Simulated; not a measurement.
# Eigenvalues along a path: InP (wurtzite type)

```
In P
1.0
     4.20696    0.00000    0.00000
    -2.10348    3.64334    0.00000
     0.00000    0.00000    6.90310
In P
2 2
Cartesian
  0.0000 2.4289 0.0044
  2.1035 1.2144 3.4559
  0.0000 2.4289 2.5912
  2.1035 1.2144 6.0427
```

The cell comes from a relaxation on PAW files under the same functional, begun from a prototype that needn't be the stable phase.

Computed with an electronic-structure code; functional PBE, scalar-relativistic. Settings: a Γ-centred 9×9×5 k mesh, Fermi–Dirac smearing of 0.08 eV, no spin polarisation. Methods: LAPW: all electrons, basis error target 1 meV/atom.

Path points, in fractions of the reciprocal vectors: Γ (0.000, 0.000, 0.000), M (0.500, 0.000, 0.000), K (0.333, 0.333, 0.000), A (0.000, 0.000, 0.500), L (0.500, 0.000, 0.500), H (0.333, 0.333, 0.500). Levels in eV from the valence-band top; bands 17 to 39, counted from the lowest band of the run. The gap is 0.50 eV, the pressure 0.00 GPa.

```
# k(1/Å) point b17 b18 b19 b20 b21 b22 b23 b24 b25 b26 b27 b28 b29 b30 b31 b32 b33 b34 b35 b36 b37 b38 b39
0.000 Γ -14.24 -14.14 -14.14 -14.14 -14.12 -14.12 -14.03 -14.03 -14.00 -14.00 -11.24 -9.66 -5.52 -0.96 -0.96 -0.10 0.00 0.00 0.50 1.14 3.96 3.96 4.24
0.123 - -14.24 -14.14 -14.14 -14.13 -14.11 -14.11 -14.03 -14.03 -14.00 -14.00 -11.19 -9.63 -5.49 -1.35 -1.05 -0.65 -0.14 -0.05 1.06 1.50 3.83 4.06 4.34
0.246 - -14.25 -14.16 -14.13 -14.13 -14.11 -14.11 -14.03 -14.03 -14.00 -14.00 -11.04 -9.53 -5.43 -2.09 -1.51 -1.26 -0.30 -0.20 1.66 2.07 3.72 4.31 4.51
0.370 - -14.26 -14.18 -14.12 -14.12 -14.09 -14.09 -14.03 -14.02 -14.01 -13.99 -10.82 -9.38 -5.36 -2.81 -2.37 -1.53 -0.57 -0.40 2.07 2.27 3.96 4.47 4.58
0.493 - -14.27 -14.20 -14.12 -14.11 -14.08 -14.08 -14.04 -14.02 -14.01 -13.99 -10.52 -9.21 -5.37 -3.38 -3.11 -1.80 -0.93 -0.61 2.10 2.36 4.07 4.56 4.75
0.616 - -14.28 -14.22 -14.11 -14.11 -14.07 -14.07 -14.04 -14.02 -14.01 -13.99 -10.18 -9.07 -5.47 -3.99 -3.39 -2.00 -1.33 -0.78 1.99 2.44 3.89 4.79 4.84
0.739 - -14.29 -14.24 -14.11 -14.11 -14.07 -14.06 -14.04 -14.02 -14.01 -13.98 -9.86 -9.03 -5.57 -4.52 -3.35 -2.14 -1.67 -0.90 1.90 2.44 3.73 4.78 5.19
0.862 M -14.29 -14.24 -14.11 -14.10 -14.06 -14.06 -14.04 -14.02 -14.00 -13.98 -9.71 -9.05 -5.59 -4.75 -3.28 -2.18 -1.82 -0.94 1.87 2.44 3.68 4.77 5.45
0.933 - -14.29 -14.24 -14.11 -14.10 -14.07 -14.06 -14.04 -14.02 -14.00 -13.98 -9.70 -9.05 -5.58 -4.75 -3.28 -2.26 -1.83 -1.02 2.00 2.54 3.62 4.78 5.44
1.005 - -14.29 -14.24 -14.11 -14.10 -14.07 -14.06 -14.04 -14.02 -14.01 -13.99 -9.66 -9.05 -5.55 -4.76 -3.27 -2.43 -1.86 -1.24 2.34 2.81 3.46 4.85 5.43
1.076 - -14.28 -14.25 -14.11 -14.10 -14.07 -14.06 -14.04 -14.02 -14.01 -13.99 -9.60 -9.05 -5.49 -4.78 -3.28 -2.62 -1.91 -1.51 2.83 3.12 3.28 5.00 5.40
1.147 - -14.28 -14.25 -14.11 -14.09 -14.07 -14.06 -14.03 -14.02 -14.01 -13.99 -9.52 -9.05 -5.42 -4.82 -3.36 -2.70 -1.99 -1.78 3.01 3.37 3.52 5.26 5.41
1.218 - -14.27 -14.25 -14.11 -14.09 -14.07 -14.07 -14.03 -14.02 -14.02 -13.99 -9.43 -9.08 -5.33 -4.88 -3.50 -2.66 -2.09 -1.99 2.85 3.79 3.84 5.51 5.60
1.289 - -14.27 -14.26 -14.12 -14.08 -14.07 -14.07 -14.03 -14.02 -14.02 -14.00 -9.32 -9.13 -5.23 -4.98 -3.61 -2.55 -2.23 -2.12 2.74 3.99 4.10 5.83 5.95
1.360 K -14.26 -14.26 -14.12 -14.08 -14.08 -14.07 -14.02 -14.02 -14.02 -14.00 -9.21 -9.21 -5.11 -5.11 -3.65 -2.39 -2.39 -2.17 2.70 4.11 4.11 6.19 6.19
1.502 - -14.27 -14.25 -14.12 -14.09 -14.07 -14.07 -14.03 -14.02 -14.01 -13.99 -9.49 -9.04 -5.34 -4.79 -3.49 -2.76 -2.02 -2.00 2.84 3.80 4.09 5.47 5.78
1.645 - -14.28 -14.24 -14.11 -14.10 -14.07 -14.07 -14.03 -14.03 -14.01 -13.99 -9.88 -9.00 -5.43 -4.30 -3.09 -3.06 -1.66 -1.54 3.19 3.36 3.81 4.65 5.43
1.787 - -14.27 -14.22 -14.11 -14.11 -14.08 -14.08 -14.03 -14.03 -14.01 -13.99 -10.30 -9.10 -5.37 -3.62 -3.20 -2.49 -1.19 -1.09 2.91 3.29 3.83 4.02 5.18
1.929 - -14.26 -14.19 -14.12 -14.12 -14.09 -14.09 -14.03 -14.02 -14.01 -13.99 -10.68 -9.29 -5.34 -2.93 -2.78 -1.89 -0.72 -0.68 2.43 2.87 3.64 4.27 4.96
2.071 - -14.25 -14.16 -14.13 -14.12 -14.10 -14.10 -14.03 -14.03 -14.00 -14.00 -10.98 -9.48 -5.40 -2.27 -1.83 -1.36 -0.36 -0.32 1.87 2.32 3.59 4.36 4.67
2.214 - -14.24 -14.14 -14.14 -14.13 -14.11 -14.11 -14.03 -14.03 -14.00 -14.00 -11.17 -9.62 -5.48 -1.45 -1.09 -0.77 -0.16 -0.08 1.17 1.60 3.80 4.09 4.38
2.356 Γ -14.24 -14.14 -14.14 -14.14 -14.12 -14.12 -14.03 -14.03 -14.00 -14.00 -11.24 -9.66 -5.52 -0.96 -0.96 -0.10 0.00 0.00 0.50 1.14 3.96 3.96 4.24
2.421 - -14.24 -14.14 -14.14 -14.14 -14.12 -14.12 -14.03 -14.03 -14.00 -14.00 -11.22 -9.70 -5.46 -0.95 -0.95 -0.38 -0.01 -0.01 0.76 1.15 3.97 3.97 4.21
2.486 - -14.23 -14.15 -14.13 -14.13 -14.12 -14.12 -14.02 -14.02 -14.00 -14.00 -11.18 -9.79 -5.29 -0.92 -0.92 -0.86 -0.06 -0.06 1.15 1.19 4.01 4.01 4.14
2.551 - -14.23 -14.15 -14.13 -14.13 -14.12 -14.12 -14.02 -14.02 -14.00 -14.00 -11.12 -9.93 -5.04 -1.37 -0.87 -0.87 -0.13 -0.13 1.26 1.49 4.07 4.07 4.10
2.616 - -14.22 -14.16 -14.13 -14.13 -14.12 -14.12 -14.02 -14.02 -14.00 -14.00 -11.02 -10.09 -4.70 -1.89 -0.81 -0.81 -0.21 -0.21 1.34 1.72 4.15 4.16 4.16
2.681 - -14.21 -14.17 -14.13 -14.13 -14.12 -14.12 -14.02 -14.02 -14.00 -14.00 -10.91 -10.27 -4.31 -2.40 -0.72 -0.72 -0.31 -0.31 1.45 1.81 4.27 4.27 4.34
2.746 - -14.20 -14.18 -14.13 -14.13 -14.12 -14.12 -14.01 -14.01 -14.01 -14.01 -10.77 -10.44 -3.87 -2.91 -0.63 -0.63 -0.42 -0.42 1.57 1.78 4.39 4.39 4.66
2.811 A -14.19 -14.19 -14.13 -14.13 -14.13 -14.13 -14.01 -14.01 -14.01 -14.01 -10.61 -10.61 -3.41 -3.41 -0.53 -0.53 -0.53 -0.53 1.69 1.69 4.54 4.54 4.54
2.934 - -14.19 -14.19 -14.12 -14.12 -14.12 -14.12 -14.01 -14.01 -14.01 -14.01 -10.57 -10.57 -3.43 -3.43 -0.83 -0.83 -0.60 -0.60 2.00 2.00 4.27 4.27 4.67
3.057 - -14.21 -14.21 -14.12 -14.12 -14.12 -14.12 -14.02 -14.02 -14.01 -14.01 -10.44 -10.44 -3.56 -3.56 -1.37 -1.37 -0.79 -0.79 2.48 2.48 3.98 3.98 5.04
3.180 - -14.22 -14.22 -14.11 -14.11 -14.11 -14.11 -14.02 -14.02 -14.01 -14.01 -10.24 -10.24 -3.87 -3.87 -1.75 -1.75 -1.04 -1.04 2.52 2.52 4.01 4.01 5.47
3.304 - -14.24 -14.24 -14.10 -14.10 -14.10 -14.10 -14.02 -14.02 -14.00 -14.00 -9.98 -9.98 -4.38 -4.38 -1.86 -1.86 -1.28 -1.28 2.26 2.26 3.90 3.90 6.00
3.427 - -14.25 -14.25 -14.10 -14.10 -14.09 -14.09 -14.02 -14.02 -14.00 -14.00 -9.71 -9.71 -4.93 -4.93 -1.82 -1.82 -1.47 -1.47 1.99 1.99 3.64 3.64 6.33
3.550 - -14.26 -14.26 -14.09 -14.09 -14.08 -14.08 -14.02 -14.02 -14.00 -14.00 -9.48 -9.48 -5.34 -5.34 -1.74 -1.74 -1.60 -1.60 1.81 1.81 3.41 3.41 6.47
3.673 L -14.27 -14.27 -14.09 -14.09 -14.08 -14.08 -14.02 -14.02 -14.00 -14.00 -9.39 -9.39 -5.50 -5.50 -1.70 -1.70 -1.65 -1.65 1.75 1.75 3.32 3.32 6.51
3.744 - -14.27 -14.27 -14.09 -14.09 -14.08 -14.08 -14.02 -14.02 -14.00 -14.00 -9.38 -9.38 -5.50 -5.50 -1.85 -1.85 -1.57 -1.57 1.82 1.82 3.37 3.37 6.32
3.815 - -14.26 -14.26 -14.09 -14.09 -14.08 -14.08 -14.02 -14.02 -14.00 -14.00 -9.36 -9.36 -5.49 -5.49 -2.09 -2.09 -1.52 -1.52 2.00 2.00 3.54 3.54 5.97
3.887 - -14.26 -14.26 -14.09 -14.09 -14.08 -14.08 -14.02 -14.02 -14.00 -14.00 -9.32 -9.32 -5.48 -5.48 -2.37 -2.37 -1.47 -1.47 2.20 2.20 3.83 3.83 5.63
3.958 - -14.26 -14.26 -14.09 -14.09 -14.08 -14.08 -14.02 -14.02 -14.00 -14.00 -9.28 -9.28 -5.47 -5.47 -2.64 -2.64 -1.43 -1.43 2.35 2.35 4.22 4.22 5.35
4.029 - -14.26 -14.26 -14.09 -14.09 -14.08 -14.08 -14.02 -14.02 -14.01 -14.01 -9.23 -9.23 -5.47 -5.47 -2.86 -2.86 -1.40 -1.40 2.43 2.43 4.58 4.58 5.24
4.100 - -14.26 -14.26 -14.09 -14.09 -14.08 -14.08 -14.02 -14.02 -14.01 -14.01 -9.20 -9.20 -5.48 -5.48 -2.99 -2.99 -1.37 -1.37 2.47 2.47 4.68 4.68 5.38
4.171 H -14.26 -14.26 -14.09 -14.09 -14.08 -14.08 -14.02 -14.02 -14.01 -14.01 -9.18 -9.18 -5.49 -5.49 -3.04 -3.04 -1.36 -1.36 2.48 2.48 4.68 4.68 5.47
4.313 - -14.26 -14.26 -14.09 -14.09 -14.08 -14.08 -14.02 -14.02 -14.01 -14.01 -9.26 -9.26 -5.41 -5.41 -2.88 -2.88 -1.41 -1.41 2.49 2.49 4.68 4.68 5.33
4.456 - -14.25 -14.25 -14.09 -14.09 -14.08 -14.08 -14.02 -14.02 -14.00 -14.00 -9.48 -9.48 -5.13 -5.13 -2.48 -2.48 -1.55 -1.55 2.61 2.61 4.46 4.46 5.33
4.598 - -14.24 -14.24 -14.10 -14.10 -14.09 -14.09 -14.02 -14.02 -14.00 -14.00 -9.80 -9.80 -4.63 -4.63 -1.97 -1.97 -1.69 -1.69 2.81 2.81 4.14 4.14 5.15
4.740 - -14.23 -14.23 -14.11 -14.11 -14.10 -14.10 -14.02 -14.02 -14.01 -14.01 -10.12 -10.12 -4.06 -4.06 -1.76 -1.76 -1.39 -1.39 2.94 2.94 3.83 3.83 5.06
4.882 - -14.21 -14.21 -14.12 -14.12 -14.11 -14.11 -14.02 -14.02 -14.01 -14.01 -10.39 -10.39 -3.63 -3.63 -1.49 -1.49 -0.93 -0.93 2.70 2.70 3.83 3.83 5.09
5.024 - -14.20 -14.20 -14.12 -14.12 -14.12 -14.12 -14.01 -14.01 -14.01 -14.01 -10.56 -10.56 -3.44 -3.44 -0.91 -0.91 -0.63 -0.63 2.09 2.09 4.20 4.20 4.72
5.167 A -14.19 -14.19 -14.13 -14.13 -14.13 -14.13 -14.01 -14.01 -14.01 -14.01 -10.61 -10.61 -3.41 -3.41 -0.53 -0.53 -0.53 -0.53 1.69 1.69 4.54 4.54 4.54
```

The run behind this (4 atoms in its input) took 75 s (wall time) on one thread of Intel Xeon Platinum 8488C (Sapphire Rapids), with a peak memory of 0.48 GiB. Launch command: `dft run input.yaml --threads 1 --pin off --max-ram 3072MiB --backend cpu --events-out ev --progress --plain --runs-dir out`. The host was shared, and the program was a development build.
